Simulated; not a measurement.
A single-point run of the program (plane waves, PAW) on MgSe in the zincblende structure, with the lines that name the functional removed. The cell was relaxed with r2SCAN and then strained (epitaxial +2.27 % in the xy plane, free normal strain -3.25 %), with the atoms relaxed again with r2SCAN; k points keep the names of the unstrained zone.

```xyz
2
Lattice="0.0000 3.0410 2.8768 3.0410 0.0000 2.8768 3.0410 3.0410 0.0000" Properties=species:S:1:pos:R:3 pbc="T T T"
Mg    0.0000    0.0000    0.0000
Se    1.5205    1.5205    1.4384
```

```
scf.n_extra_bands = 4 over 13 filled bands (N_el = 26.0): the run solves 17 bands
Crystal: 2 atoms, lattice volume = 53.208 Å³
Basis set: ecut = 420 eV, 1009 PW (Γ)
Symmetry: 8 space group operations
Space group: I-4m2 (ITA 119)
k-points: 30 of 216 (time reversal used)
hybrid outer 1: dexx = +3.984e-3 eV, tail = 5.80e-5 eV
hybrid outer 2: dexx = +7.802e-7 eV, tail = 2.67e-8 eV, Δε = 2.21e-3 eV
hybrid SCF converged: 2 outer / 9 inner (+2 warm-up)
Free energy (F): -7397.380461 eV
Fermi energy:    3.503673 eV
--- Per-component energies (eV) ---
  E_band       = -859.291631
  E_kinetic    = 194.905997
  E_local      = -4422.461365
  E_nonlocal   = -502.464440
  E_hartree    = 1949.429307
  E_xc         = -108.059670
  E_vxc        = -109.714354
  E_exx        = -119.826190
  E_paw        = -2109.100394
  E_vpaw       = 321.237470
  E_ewald      = -2278.697252
  E_core_change = -1.105861
--- Stress (GPa, compression-positive) ---
       -0.800275       0.000000       0.000000
        0.000000      -0.800275       0.000000
        0.000000       0.000000       0.164274
  P = ⅓ Tr σ = -0.4788 GPa (-4.788 kbar)
--- Band table (eV; the first three rows and the last of 30) ---
  k-point 0: bands = […, -40.8164, -40.8164, -9.2184, 3.3649, 3.3649, 3.5037, 6.9601, 11.6088, 11.6088, 11.6406]
  k-point 1: bands = […, -40.8168, -40.8165, -9.0784, 2.2050, 3.2295, 3.3756, 8.0510, 11.3688, 11.8062, 11.9690]
  k-point 2: bands = […, -40.8175, -40.8168, -8.7697, 0.6306, 2.9854, 3.2245, 8.6450, 11.4261, 11.8210, 12.2837]
  k-point 29: bands = […, -40.8175, -40.8175, -8.3431, 0.4481, 2.0435, 2.0435, 7.6578, 8.9909, 15.7267, 15.8033]
```

Levels at the listed points, from bands.tsv (eV from the Fermi energy, bands near the gap, counted from 0):
```tsv
# k_distance	band_8	band_9	band_10	band_11	band_12	band_13	band_14	band_15	band_16
# fermi_ev = 3.503673
# [0, 0, 0] at k_distance = 0.000000
# [-0.5, -0.5, 0] at k_distance = 1.092054
# [-0.375, -0.375, 0.25] at k_distance = 1.457298
# [-0.375, 0, 0.375] at k_distance = 2.096081
# [0, 0, 0.5] at k_distance = 2.734864
# [-0.5, -0.25, 0.25] at k_distance = 3.486496
# levels_relative_to = fermi_ev
0.000	-44.320	-12.722	-0.139	-0.139	0.000	3.456	8.105	8.105	8.137
1.092	-44.321	-11.847	-3.056	-1.460	-1.460	4.154	5.487	12.223	12.300
1.457	-44.321	-11.883	-2.779	-2.157	-1.213	4.985	7.004	10.396	10.434
2.096	-44.321	-11.927	-2.968	-2.119	-0.943	5.221	7.450	9.893	10.375
2.735	-44.321	-12.101	-3.516	-0.629	-0.348	5.068	7.637	8.202	9.157
3.486	-44.321	-11.881	-2.741	-2.062	-1.555	5.912	7.949	8.354	8.623
```
In order the rows are Γ, X, U, K, L, W.

Problem. Which functional gave these numbers?
A. HSE06
B. Hartree-Fock
C. LC-ωPBE
D. r2SCANh

Solution. A. HSE06. The exchange loop and the term E_exx show exact exchange. HSE06 gives a direct gap of 3.46 eV at Γ. Among hybrids the size of the gap and of E_exx follows the share and range of exact exchange. The stress of a hybrid is loosely converged here. The log narrows the family; the member has to be judged from the numbers.

These are computed values for a spin-unpolarised cell that may be hypothetical; none is a measurement.

Spin-orbit coupling is left out.

The meshes of the hybrids are coarse, so their gaps aren't converged to the digits shown.

The HSE06 single point behind this (2 atoms in its input) needed 31 s (wall time) on 4 threads (processor not recorded). The program was a development build.
